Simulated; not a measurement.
Cd2TeSe as one 4-atom ordering (P3m1) on the wurtzite lattice, relaxed with r2SCAN in a PAW code. Space group P3m1 (No. 156), trigonal; conventional cell a = 4.489 Å, c = 7.341 Å, 32.03 Å³ an atom. Se has 4 Cd at 2.66–2.71 Å; Te has 4 Cd at 2.80–2.84 Å; Cd has 1 Se at 2.66 Å and 3 Te at 2.80 Å; Cd has 3 Se at 2.71 Å and 1 Te at 2.84 Å.

The axes x, y and z are those of this cell:
```xyz
4
Lattice="4.4890 0.0000 0.0000 -2.2445 3.8876 0.0000 0.0000 0.0000 7.3411" Properties=species:S:1:pos:R:3 pbc="T T T"
Se    2.2445    1.2959    0.0219
Te    0.0000    2.5917    3.6465
Cd    2.2445    1.2959    4.7055
Cd    0.0000    2.5917    0.8024
```

Unstrained: With r2SCAN the gap is 0.662 eV and direct, at Γ. The HSE06 gap is direct at Γ: 1.040 eV. Meshes: r2SCAN 6×6×4, HSE06 6×6×2. Strains are changes of length per length. After each strain the atoms were relaxed again with r2SCAN within the symmetry that the strain leaves, so tilts or polar shifts that break it weren't tested; points keep the names that they have in the unstrained zone. Spin-unpolarised throughout. Whether this structure exists isn't addressed.

Question: Estimate what biaxial -2.72 % in x and y, z held does to the gap.

Answer: r2SCAN: the gap goes from 0.662 to 0.680 eV (+0.018 eV); with r2SCAN the top three valence levels at Γ, grouped 2+1 from the top over 343 meV, become 2+1 over 544 meV. The r2SCAN energy rises by 15.4 meV an atom.

Question: For epitaxial -0.69 % in the xy plane, how far does the free direction move, and what happens to the gap?

Answer: The normal strain at zero normal stress is +0.55 %, 0.80 of the in-plane strain with the sign turned. r2SCAN: the gap goes from 0.662 to 0.647 eV (-0.015 eV); with r2SCAN the top three valence levels at Γ, grouped 2+1 from the top over 343 meV, become 2+1 over 416 meV. HSE06: the gap goes from 1.040 to 1.026 eV (-0.014 eV).

No spin-orbit coupling is included; it can move band edges with weight on the heavy atoms by tenths of an eV.

The meshes of the hybrids are coarse, so their gaps aren't converged to the digits shown.

The splittings at Γ are without spin-orbit coupling, which regroups them where it is of like size or larger.

Cost: 8 timed runs behind this (inputs of 4 atoms) took 10 s to 2.9 min of wall time each (median 27 s), on 2 to 4 threads of Arm Neoverse V1 (where recorded). Among them: r2SCAN single point (3 runs), 10 to 16 s each on 2 to 4 threads; r2SCAN relaxation, 46 s on 2 threads; HSE06 single point (2 runs), 1.7 to 2.9 min each on 2 to 4 threads. Launch command of the longest: `dft run input.yaml --threads 2 --pin off --max-ram 2211MiB --backend cpu --events-out ev --progress --plain --runs-dir out`. The times give a sense of scale, and aren't a controlled comparison. Some hosts were shared, and the program was a development build.
